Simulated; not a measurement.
An input:

```yaml
crystal:
  lattice:
    - [-1.9914644427, 1.6339189464, 1.4579446081]
    - [1.6339189464, -1.9914644427, 1.4579446081]
    - [3.6233850642, 3.6233850642, -2.1127898393]
  atoms:
    - { symbol: Ti, position: [0.9584032311, 0.0415967689, 0.0] }
    - { symbol: Ti, position: [0.7915967689, 0.2084032311, 0.5] }
hamiltonian:
  xc: revpbe
  pseudopotentials:
    kind: paw
    paw:
      Ti: "pseudopotentials/Ti.paw"
basis:
  ecutwfc: 420
  fft_grid_basis: typed
kpoints:
  mp_grid: { grid: [23, 23, 11], shift: [0, 0, 0] }
magnetization:
  spin_polarized: false
scf:
  occupations: { method: fermi_dirac, width: 0.1 }
```

Terminal output

```
Engine: dft, x86_64-unknown-linux-gnu
Pseudopotentials: kind: paw
Pseudopotential: Ti, paw, valence charge 12, recommended cutoff 420 eV (normal) 
Functional definition: revPBE
  parameter kappa = 1.245
  parameter beta = 0.06672455060314922
  exchange = pbe_x(kappa = kappa, mu = beta*pi^2/3)
  correlation = pbe_c(beta = beta)
Crystal: 2 atoms, lattice volume = 35.565 Å³
Basis set: ecut = 420 eV, 687 PW (Γ)
Bands: 16, of which v1, the nominal top of the filled ones, is band 12 counted from 1 (11 counted from 0)
Symmetry: 4 space group operations
Space group: C2/c (ITA 15), of the structure as read, at distance tolerance 3.3e-5 Å
k-points: 1524 of 5819
Non-local potential: Ti, projectors of the file, l = 0: 3, l = 1: 2, l = 2: 3, l = 3: 1
PAW form: soft (Blöchl's): semilocal exchange-correlation on the pseudo side does not see the compensation charge
PAW frozen core: Ti, regenerated for the run's functional, and the local potential with it (the file was generated under x = pbe(κ = 0.804, μ = 0.2195149727645171), c = pbe(β = 0.06672455060314922))
PAW one-centre angular grid: Ti, 590 points (default); XC on 64 Gauss nodes
Initial density: superposition of atomic densities (neutral atoms: chi_scale 0, normalization atom), corrected by the library's trained network
Initial wavefunctions: pseudopotential atomic-orbital guess
Functional: x = revpbe(κ = 1.245, μ = 0.2195149727645171), c = pbe(β = 0.06672455060314922)
SCF iter   1: F=—  HF=-5005.613425 eV  |F-HF|=—  |Δ(HF+E_count)|=         —  Δρ=4.39e-3  dr2=3.22e-3  ethr=1.77e-3  ⟨swp⟩=4.3  Hψ=227286  notcnv=0
automatic band count: the SCF goes on with 20 bands, as 16 were too few: the levels above may hold too much charge
SCF iter   2: F=—  HF=-5005.613288 eV  |F-HF|=—  |Δ(HF+E_count)|=   1.37e-4  Δρ=2.41e-3  dr2=1.18e-3  ethr=1.34e-5  ⟨swp⟩=1.0  Hψ=42672  notcnv=0
SCF iter   3: F=—  HF=-5005.613705 eV  |F-HF|=—  |Δ(HF+E_count)|=   4.17e-4  Δρ=3.03e-4  dr2=1.69e-5  ethr=4.91e-6  ⟨swp⟩=2.6  Hψ=42862  notcnv=0
SCF iter   4: F=—  HF=-5005.613710 eV  |F-HF|=—  |Δ(HF+E_count)|=   4.26e-6  Δρ=6.31e-5  dr2=1.22e-6  ethr=7.04e-8  ⟨swp⟩=2.6  Hψ=53256  notcnv=0
iter 5 did not close the SCF: its close was put off for the readings that it lacked (scf_convergence_deferred on its scf_iter line)
SCF iter   5: F=-5005.613709 eV  HF=-5005.613709 eV  |F-HF|=4.96e-9  |Δ(HF+E_count)|=   1.44e-7  Δρ=5.91e-6  dr2=5.23e-9  ethr=5.10e-9  ⟨swp⟩=3.0  Hψ=56008  notcnv=0
SCF iter   6: F=-5005.613709 eV  HF=-5005.613709 eV  |F-HF|=2.91e-11  |Δ(HF+E_count)|=   5.75e-9  Δρ=3.94e-7  dr2=1.49e-11  ethr=2.18e-11  ⟨swp⟩=1.0  Hψ=73443  notcnv=0
SCF 1 converged in 6 iterations: F = -5005.613709 eV  dr2 = 1.49e-11
SCF converged after 6 iterations
Free energy (F): -5005.613709 eV
Harris-Foulkes:  -5005.613709 eV  (|F-HF|=2.91e-11)
Internal energy: -5005.535676 eV  (E = F + TS)
E sigma→0 (E₀):  -5005.574693 eV
Entropy (-TS):   -0.078033 eV (-39.017 meV/atom)
Fermi energy:    13.079014 eV
--- Per-component energies (eV) ---
  E_band       = -323.244723
  E_kinetic    = 543.681080
  E_local      = -1650.083842  (includes V_loc(G=0)·N_el)
  E_nonlocal   = 14.509351
  E_hartree    = 676.395103
  E_xc         = -194.880820
  E_vxc        = -243.373132  (∫ρ·V_xc dr)
  E_paw        = -2100.983062  (= ΣΔE_a)
  E_vpaw       = -340.768538  (= ΣTr[D̂ρ^β])
  E_aug_tail   = 0.000239  (compensation charges beyond the density's cutoff)
  E_ewald      = -2294.098135
  E_core_change = -0.075590  (= ΣΔE_core)
  E_smearing   = -0.078033  (= −TS)
  E_closure    = 0.000000  (closes the sum)
  Σ components = -5005.613709   (vs F -5005.613709, Δ=0.00e0)
```

Cost: the run behind this (2 atoms in its input) needed 15 s (wall time) on 2 threads of Intel Xeon Platinum 8488C (Sapphire Rapids). The host was shared, so the time is rough. The program was a development build.
